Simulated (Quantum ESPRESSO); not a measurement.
# MgO (Periclase): modes at Γ and the response to a field, part 3 of 4

Aim: the zone-centre modes of MgO (Periclase).

Quantum ESPRESSO 7.5; DFT LDA, scalar-relativistic, plane waves, GBRV ultrasoft pseudopotentials.

So far. Step 6 (Modes with the sum rule): The rule moves no optical mode by more than 0.3 cm⁻¹. Step 7 (The LO-TO splitting (1 0 0)): The field moves one mode, from 409 to 715 cm⁻¹; the others stay.

The database entry behind the starting cell differs from later determinations by our own check (about 0.1 % long), so it need not match the best structure at ambient conditions.

### 9. Zone-centre response, volume × 0.94

It starts from a fresh copy of the ground state of step 8.

Contents of ph.in:

```
phonons
&inputph
   prefix = 'x'
   outdir = './tmp'
   fildyn = 's.dyn'
   tr2_ph = 1.0d-18
   epsil = .true.
/
0.000000000000 0.000000000000 0.000000000000
```

The run is started by

```bash
> OMP_NUM_THREADS=1 mpirun -n 4 ph.x -nk 4 -in ph.in > ph.out
```

Output:

```text
[banners, grids, parts of the stress and lines that vanish by symmetry left out]
[banner, memory and clock lines left out]
Program PHONON v.7.5

     ./tmp/x.save/

     IMPORTANT: XC functional enforced from input :
     Exchange-correlation= PZ
                           (   1   1   0   0   0   0   0)
     Any further DFT definition will be discarded
     Please, verify this is what you really want

     G-vector sticks info

     Check: negative core charge=   -0.000001
     Reading collected, re-writing distributed wavefunctions in ./tmp/

     Number and degeneracy of irreps per q-point
       N         xq(1)         xq(2)         xq(3)   N irreps
       1   0.000000000   0.000000000   0.000000000       2
        3   3

     Calculation of q =    0.0000000   0.0000000   0.0000000

     phonons

     bravais-lattice index     =            0
     lattice parameter (alat)  =       5.4491  a.u.
     unit-cell volume          =     114.4072 (a.u.)^3
     number of atoms/cell      =            2
     number of atomic types    =            2
     kinetic-energy cut-off    =      55.0000  Ry
     charge density cut-off    =     440.0000  Ry
     convergence threshold     =      1.0E-18
     beta                      =       0.7000
     number of iterations used =            4
     Exchange-correlation= PZ
                           (   1   1   0   0   0   0   0)

     celldm(1)=    5.44907  celldm(2)=    0.00000  celldm(3)=    0.00000
     celldm(4)=    0.00000  celldm(5)=    0.00000  celldm(6)=    0.00000

     crystal axes: (cart. coord. in units of alat)
               a(1) = ( -0.7071  0.0000  0.7071 )
               a(2) = (  0.0000  0.7071  0.7071 )
               a(3) = ( -0.7071  0.7071  0.0000 )

     reciprocal axes: (cart. coord. in units 2 pi/alat)
               b(1) = ( -0.7071 -0.7071  0.7071 )
               b(2) = (  0.7071  0.7071  0.7071 )
               b(3) = ( -0.7071  0.7071 -0.7071 )

     Atoms inside the unit cell:

     Cartesian axes

     site n.  atom      mass           positions (alat units)
        1  Mg     24.3050   tau(    1) = (    0.00000    0.00000    0.00000  )
        2  O      15.9990   tau(    2) = (   -0.70711    0.70711    0.70711  )

     Computing dynamical matrix for
                    q = (   0.0000000   0.0000000   0.0000000 )

     49 Sym.Ops. (with q -> -q+G )

     G cutoff =  330.9317  (  17933 G-vectors)     FFT grid: ( 40, 40, 40)
     G cutoff =  165.4659  (   6231 G-vectors)  smooth grid: ( 25, 25, 25)
     number of k points=    72
                       cart. coord. in units 2pi/alat
        k(    1) = (   0.0000000   0.0000000   0.0000000), wk =   0.0011574
        k(    2) = (  -0.0589256   0.0589256  -0.0589256), wk =   0.0092593
        k(    3) = (  -0.1178511   0.1178511  -0.1178511), wk =   0.0092593
        [... further k-points left out ...]

     PseudoPot. # 1 for Mg read from file:
     ./pseudo/Mg.upf
     Pseudo is Ultrasoft, Zval = 10.0
     Using radial grid of  821 points,  7 beta functions with:
                l(1) =   0
                l(2) =   0
                l(3) =   0
                l(4) =   1
                l(5) =   1
                l(6) =   2
                l(7) =   2
     Q(r) pseudized with  8 coefficients,  rinner =    1.200   1.200   1.200
                                                       1.200   1.200

     PseudoPot. # 2 for O  read from file:
     ./pseudo/O.upf
     Pseudo is Ultrasoft + core correction, Zval =  6.0
     Using radial grid of  737 points,  5 beta functions with:
                l(1) =   0
                l(2) =   0
                l(3) =   1
                l(4) =   1
                l(5) =   2
     Q(r) pseudized with  8 coefficients,  rinner =    0.900   0.900   0.900
                                                       0.900   0.900

     Mode symmetry, O_h (m-3m)  point group:

     Electric field:
     Dielectric constant
     Born effective charges as d Force / d E

     Atomic displacements:
     There are    2 irreducible representations

     Representation     1      3 modes -  To be done

     Representation     2      3 modes -  To be done

     Alpha used in Ewald sum =   2.8000

     Electric Fields Calculation

      iter #   1   av.it.:   6.1
      thresh= 1.000E-02 alpha_mix =  0.700 |ddv_scf|^2 =  1.297E-08

      iter #   2   av.it.:  11.5
      thresh= 1.139E-05 alpha_mix =  0.700 |ddv_scf|^2 =  1.185E-10

      iter #   3   av.it.:  11.5
      thresh= 1.088E-06 alpha_mix =  0.700 |ddv_scf|^2 =  7.755E-12

      iter #   4   av.it.:  11.6
      thresh= 2.785E-07 alpha_mix =  0.700 |ddv_scf|^2 =  6.051E-14

      iter #   5   av.it.:  11.5
      thresh= 2.460E-08 alpha_mix =  0.700 |ddv_scf|^2 =  2.110E-16

      iter #   6   av.it.:  11.5
      thresh= 1.452E-09 alpha_mix =  0.700 |ddv_scf|^2 =  5.119E-19

     End of electric fields calculation

          Dielectric constant in cartesian axis

          (       3.128454377       0.000000000      -0.000000000 )
          (       0.000000000       3.128454377       0.000000000 )
          (      -0.000000000       0.000000000       3.128454377 )

          Effective charges (d Force / dE) in cartesian axis without acoustic sum rule applied (asr)

           atom    1  Mg    Mean Z*:        1.94709
      Ex  (        1.94709        0.00000        0.00000 )
      Ey  (        0.00000        1.94709       -0.00000 )
      Ez  (        0.00000       -0.00000        1.94709 )
           atom    2  O     Mean Z*:       -1.94437
      Ex  (       -1.94437        0.00000        0.00000 )
      Ey  (        0.00000       -1.94437       -0.00000 )
      Ez  (        0.00000       -0.00000       -1.94437 )

          Effective charges Sum: Mean:        0.00272
              0.00272        0.00000        0.00000
              0.00000        0.00272       -0.00000
              0.00000       -0.00000        0.00272

          Effective charges (d Force / dE) in cartesian axis with asr applied:
           atom    1  Mg    Mean Z*:        1.94573
      E*x (        1.94573       -0.00000        0.00000 )
      E*y (       -0.00000        1.94573       -0.00000 )
      E*z (       -0.00000        0.00000        1.94573 )
           atom    2  O     Mean Z*:       -1.94573
      E*x (       -1.94573        0.00000       -0.00000 )
      E*y (        0.00000       -1.94573        0.00000 )
      E*z (        0.00000       -0.00000       -1.94573 )

     Representation #   1 modes #   1   2   3

     Self-consistent Calculation

      iter #   1   av.it.:   6.8
      thresh= 1.000E-02 alpha_mix =  0.700 |ddv_scf|^2 =  8.650E-07

      iter #   2   av.it.:  11.6
      thresh= 9.301E-05 alpha_mix =  0.700 |ddv_scf|^2 =  1.813E-09

      iter #   3   av.it.:  11.8
      thresh= 4.257E-06 alpha_mix =  0.700 |ddv_scf|^2 =  7.779E-12

      iter #   4   av.it.:  12.0
      thresh= 2.789E-07 alpha_mix =  0.700 |ddv_scf|^2 =  6.938E-14

      iter #   5   av.it.:  12.0
      thresh= 2.634E-08 alpha_mix =  0.700 |ddv_scf|^2 =  9.609E-16

      iter #   6   av.it.:  12.1
      thresh= 3.100E-09 alpha_mix =  0.700 |ddv_scf|^2 =  1.776E-18

      iter #   7   av.it.:  12.5
      thresh= 1.333E-10 alpha_mix =  0.700 |ddv_scf|^2 =  7.848E-20

     End of self-consistent calculation

     Convergence has been achieved

     Representation #   2 modes #   4   5   6

     Self-consistent Calculation

      iter #   1   av.it.:   7.3
      thresh= 1.000E-02 alpha_mix =  0.700 |ddv_scf|^2 =  3.729E-06

      iter #   2   av.it.:  11.9
      thresh= 1.931E-04 alpha_mix =  0.700 |ddv_scf|^2 =  2.913E-08

      iter #   3   av.it.:  12.3
      thresh= 1.707E-05 alpha_mix =  0.700 |ddv_scf|^2 =  8.472E-11

      iter #   4   av.it.:  12.6
      thresh= 9.204E-07 alpha_mix =  0.700 |ddv_scf|^2 =  4.841E-12

      iter #   5   av.it.:  12.7
      thresh= 2.200E-07 alpha_mix =  0.700 |ddv_scf|^2 =  2.479E-14

      iter #   6   av.it.:  11.7
      thresh= 1.575E-08 alpha_mix =  0.700 |ddv_scf|^2 =  2.199E-17

      iter #   7   av.it.:  12.1
      thresh= 4.689E-10 alpha_mix =  0.700 |ddv_scf|^2 =  1.346E-18

      iter #   8   av.it.:  12.4
      thresh= 1.160E-10 alpha_mix =  0.700 |ddv_scf|^2 =  1.006E-21

     End of self-consistent calculation

     Convergence has been achieved

     Number of q in the star =    1
     List of q in the star:
          1   0.000000000   0.000000000   0.000000000

          Dielectric constant in cartesian axis

          (       3.128454377       0.000000000      -0.000000000 )
          (       0.000000000       3.128454377       0.000000000 )
          (      -0.000000000       0.000000000       3.128454377 )

          Effective charges (d Force / dE) in cartesian axis without acoustic sum rule applied (asr)

           atom    1  Mg    Mean Z*:        1.94709
      Ex  (        1.94709        0.00000        0.00000 )
      Ey  (        0.00000        1.94709       -0.00000 )
      Ez  (        0.00000       -0.00000        1.94709 )
           atom    2  O     Mean Z*:       -1.94437
      Ex  (       -1.94437        0.00000        0.00000 )
      Ey  (        0.00000       -1.94437       -0.00000 )
      Ez  (        0.00000       -0.00000       -1.94437 )

          Effective charges Sum: Mean:        0.00272
              0.00272        0.00000        0.00000
              0.00000        0.00272       -0.00000
              0.00000       -0.00000        0.00272

          Effective charges (d Force / dE) in cartesian axis with asr applied:
           atom    1  Mg    Mean Z*:        1.94573
      E*x (        1.94573       -0.00000        0.00000 )
      E*y (       -0.00000        1.94573       -0.00000 )
      E*z (       -0.00000        0.00000        1.94573 )
           atom    2  O     Mean Z*:       -1.94573
      E*x (       -1.94573        0.00000       -0.00000 )
      E*y (        0.00000       -1.94573        0.00000 )
      E*z (        0.00000       -0.00000       -1.94573 )

     Diagonalizing the dynamical matrix

     q = (    0.000000000   0.000000000   0.000000000 )

 **************************************************************************
     freq (    1) =      -0.267010 [THz] =      -8.906492 [cm-1]
     freq (    2) =      -0.267010 [THz] =      -8.906492 [cm-1]
     freq (    3) =      -0.267010 [THz] =      -8.906492 [cm-1]
     freq (    4) =      14.046155 [THz] =     468.529289 [cm-1]
     freq (    5) =      14.046155 [THz] =     468.529289 [cm-1]
     freq (    6) =      14.046155 [THz] =     468.529289 [cm-1]
 **************************************************************************

     Mode symmetry, O_h (m-3m)  point group:

     freq (   1-   3) =         -8.9  [cm-1]   --> T_1u G_15  G_4- I
     freq (   4-   6) =        468.5  [cm-1]   --> T_1u G_15  G_4- I
```

It took 41 s on 4 MPI ranks of Arm Neoverse V2, shared host; 2.7 min of CPU time.

Read from the output:

```yaml
miss_of_the_charge_sum_rule: 0.002720 e
largest_acoustic_frequency_at_the_zone_centre_before_the_sum_rule: -8.91 cm⁻¹
highest_optical_zone_centre_mode_no_lo_to_term: 468.5 cm⁻¹
lowest_optical_zone_centre_mode: 468.5 cm⁻¹
mean_high_frequency_dielectric_constant: 3.128
largest_born_charge_in_size_third_of_the_trace: 1.947 e
```

Born charge (rows field, columns displacement), before the sum rule (e), principal values of the symmetric part by kind of site:

| atom | atoms with these values | low | middle | high | mean |
| --- | --- | --- | --- | --- | --- |
| Mg1 | 1 | 1.95 | 1.95 | 1.95 | 1.95 |
| O2 | 1 | -1.94 | -1.94 | -1.94 | -1.94 |

In full for O2:

```
-1.94  0.00  0.00
 0.00 -1.94  0.00
 0.00  0.00 -1.94
```

High-frequency dielectric tensor:

```
3.13 0.00 0.00
0.00 3.13 0.00
0.00 0.00 3.13
```

The highest optical mode without the LO-TO term lies at 468.5 cm⁻¹.

### 10. Self-consistent run for the response, volume × 0.97

Contents of scf.in:

```
&control
   calculation = 'scf'
   prefix = 'x'
   outdir = './tmp'
   pseudo_dir = './pseudo'
   tprnfor = .true.
   tstress = .true.
/
&system
   ibrav = 0
   nat = 2
   ntyp = 2
   ecutwfc = 55.0
   ecutrho = 440.0
   occupations = 'fixed'
   nbnd = 10
/
&electrons
   conv_thr = 1.0d-12
   mixing_beta = 0.7
   electron_maxstep = 100
/
ATOMIC_SPECIES
 Mg     24.3050  Mg.upf
 O      15.9990  O.upf
CELL_PARAMETERS angstrom
    -2.060425055    0.000000000    2.060425055
     0.000000000    2.060425055    2.060425055
    -2.060425055    2.060425055    0.000000000
ATOMIC_POSITIONS crystal
 Mg     0.000000000   0.000000000   0.000000000
 O      0.500000000   0.500000000   0.500000000
K_POINTS automatic
 12 12 12 0 0 0
```

The run is started by

```bash
> OMP_NUM_THREADS=1 mpirun -n 4 pw.x -nk 4 -in scf.in > scf.out
```

Output:

```text
[banners, grids, parts of the stress and lines that vanish by symmetry left out]
[banner, memory and clock lines left out]
Program PWSCF v.7.5

[...]
kinetic-energy cutoff     =      55.0000  Ry
     charge density cutoff     =     440.0000  Ry
     scf convergence threshold =      1.0E-12
[...]
Exchange-correlation= SLA  PZ   NOGX NOGC
                           (   1   1   0   0   0   0   0)
[...]
48 Sym. Ops., with inversion, found
[...]
number of k points=    72
[...]
End of self-consistent calculation
[...]
highest occupied, lowest unoccupied level (ev):     8.2818   13.6288
!    total energy              =    -157.62425387 Ry
[...]
convergence has been achieved in  10 iterations
[...]
atom    1 type  1   force =     0.00000000    0.00000000   -0.00000000
     atom    2 type  2   force =    -0.00000000   -0.00000000    0.00000000
     Total force =     0.000000     Total SCF correction =     0.000000
[...]
total   stress  (Ry/bohr**3)                   (kbar)     P=       54.81
[...]
XML data file, charge density, pseudopotentials, collected wavefunctions
```

The job ended after 2.9 s (4 MPI ranks; 11 s of CPU time).

This step gave:

| Quantity | Value |
| --- | --- |
| volume per atom | 8.747 Å³ |
| pressure | 5.481 GPa |
| gap on the k-mesh | 5.347 eV |

### 11. Linear response at Γ, volume × 0.97

It starts from a fresh copy of the ground state of step 10.

ph.in is that of step 9.

The run is started by

```bash
> OMP_NUM_THREADS=1 mpirun -n 4 ph.x -nk 4 -in ph.in > ph.out
```

Output:

```text
[banners, grids, parts of the stress and lines that vanish by symmetry left out]
[banner, memory and clock lines left out]
Program PHONON v.7.5

[...]
Exchange-correlation= PZ
                           (   1   1   0   0   0   0   0)
[...]
kinetic-energy cut-off    =      55.0000  Ry
     charge density cut-off    =     440.0000  Ry
     convergence threshold     =      1.0E-18
[...]
Exchange-correlation= PZ
                           (   1   1   0   0   0   0   0)
[...]
q = (   0.0000000   0.0000000   0.0000000 )
     49 Sym.Ops. (with q -> -q+G )
     G cutoff =  337.9359  (  18421 G-vectors)     FFT grid: ( 40, 40, 40)
     G cutoff =  168.9679  (   6423 G-vectors)  smooth grid: ( 25, 25, 25)
     number of k points=    72
[...]
Mode symmetry, O_h (m-3m)  point group:
[...]
Dielectric constant
[...]
End of electric fields calculation
          Dielectric constant in cartesian axis
[...]
Ey  (       -0.00000        1.95986       -0.00000 )
      Ez  (        0.00000       -0.00000        1.95986 )
           atom    2  O     Mean Z*:       -1.95720
      Ex  (       -1.95720       -0.00000       -0.00000 )
      Ey  (       -0.00000       -1.95720        0.00000 )
      Ez  (       -0.00000        0.00000       -1.95720 )
          Effective charges Sum: Mean:        0.00266
[...]
Effective charges (d Force / dE) in cartesian axis with asr applied:
           atom    1  Mg    Mean Z*:        1.95853
[...]
atom    2  O     Mean Z*:       -1.95853
[...]
q = (    0.000000000   0.000000000   0.000000000 )
[...]
freq (    1) =      -0.487388 [THz] =     -16.257518 [cm-1]
     freq (    2) =      -0.487388 [THz] =     -16.257518 [cm-1]
     freq (    3) =      -0.487388 [THz] =     -16.257518 [cm-1]
     freq (    4) =      13.123812 [THz] =     437.763238 [cm-1]
     freq (    5) =      13.123812 [THz] =     437.763238 [cm-1]
     freq (    6) =      13.123812 [THz] =     437.763238 [cm-1]
[...]
Mode symmetry, O_h (m-3m)  point group:
     freq (   1-   3) =        -16.3  [cm-1]   --> T_1u G_15  G_4- I
     freq (   4-   6) =        437.8  [cm-1]   --> T_1u G_15  G_4- I
```

Run time: 42 s. Hardware: 4 MPI ranks.

This step gave:

- miss of the charge sum rule: 0.002660 e
- largest acoustic frequency at the zone centre before the sum rule: -16.26 cm⁻¹
- highest optical zone-centre mode (no LO-TO term): 437.8 cm⁻¹
- lowest optical zone-centre mode: 437.8 cm⁻¹
- mean high-frequency dielectric constant: 3.157
- largest Born charge in size (third of the trace): 1.960 e

Born charge (rows field, columns displacement), before the sum rule (e), principal values of the symmetric part by kind of site:

| atom | atoms with these values | low | middle | high | mean |
| --- | --- | --- | --- | --- | --- |
| Mg1 | 1 | 1.96 | 1.96 | 1.96 | 1.96 |
| O2 | 1 | -1.96 | -1.96 | -1.96 | -1.96 |

In full for O2:

```
-1.96  0.00  0.00
 0.00 -1.96  0.00
 0.00  0.00 -1.96
```

The highest optical mode without the LO-TO term lies at 437.8 cm⁻¹, -30.8 from the run before.

### 12. Ground state, volume × 1.03

scf.in, as its differences from that of step 10:

```diff
@@ -26,5 +26,5 @@
 CELL_PARAMETERS angstrom
-    -2.060425055    0.000000000    2.060425055
-     0.000000000    2.060425055    2.060425055
-    -2.060425055    2.060425055    0.000000000
+    -2.102061022    0.000000000    2.102061022
+     0.000000000    2.102061022    2.102061022
+    -2.102061022    2.102061022    0.000000000
 ATOMIC_POSITIONS crystal
```

The run is started by

```bash
> OMP_NUM_THREADS=1 mpirun -n 4 pw.x -nk 4 -in scf.in > scf.out
```

Output:

```text
[banners, grids, parts of the stress and lines that vanish by symmetry left out]
[banner, memory and clock lines left out]
Program PWSCF v.7.5

[...]
kinetic-energy cutoff     =      55.0000  Ry
     charge density cutoff     =     440.0000  Ry
     scf convergence threshold =      1.0E-12
[...]
Exchange-correlation= SLA  PZ   NOGX NOGC
                           (   1   1   0   0   0   0   0)
[...]
48 Sym. Ops., with inversion, found
[...]
number of k points=    72
[...]
End of self-consistent calculation
[...]
highest occupied, lowest unoccupied level (ev):     7.5264   12.2624
!    total energy              =    -157.62437959 Ry
[...]
convergence has been achieved in  10 iterations
[...]
atom    1 type  1   force =    -0.00000000    0.00000000   -0.00000000
     atom    2 type  2   force =     0.00000000   -0.00000000    0.00000000
     Total force =     0.000000     Total SCF correction =     0.000000
[...]
total   stress  (Ry/bohr**3)                   (kbar)     P=      -49.05
[...]
XML data file, charge density, pseudopotentials, collected wavefunctions
```

It took 3.8 s on 4 MPI ranks; 15 s of CPU time.

Read from the output:

| Item | Value |
| --- | --- |
| volume per atom | 9.288 Å³ |
| pressure | -4.905 GPa |
| gap on the k-mesh | 4.736 eV |

(Continued in part 4 of 4.)

[Host names and launcher messages were left out of these logs when they were recorded.]

[Logs are printed without paths, hosts, clocks, repeated set-up lines and the standing remarks that a program may print on its own settings, such as how far it seeks lower states.]

[Hosts, paths, dates, database ids (printed as entryN), source tags and the programs' standing remarks are cut or masked in the printed files.]
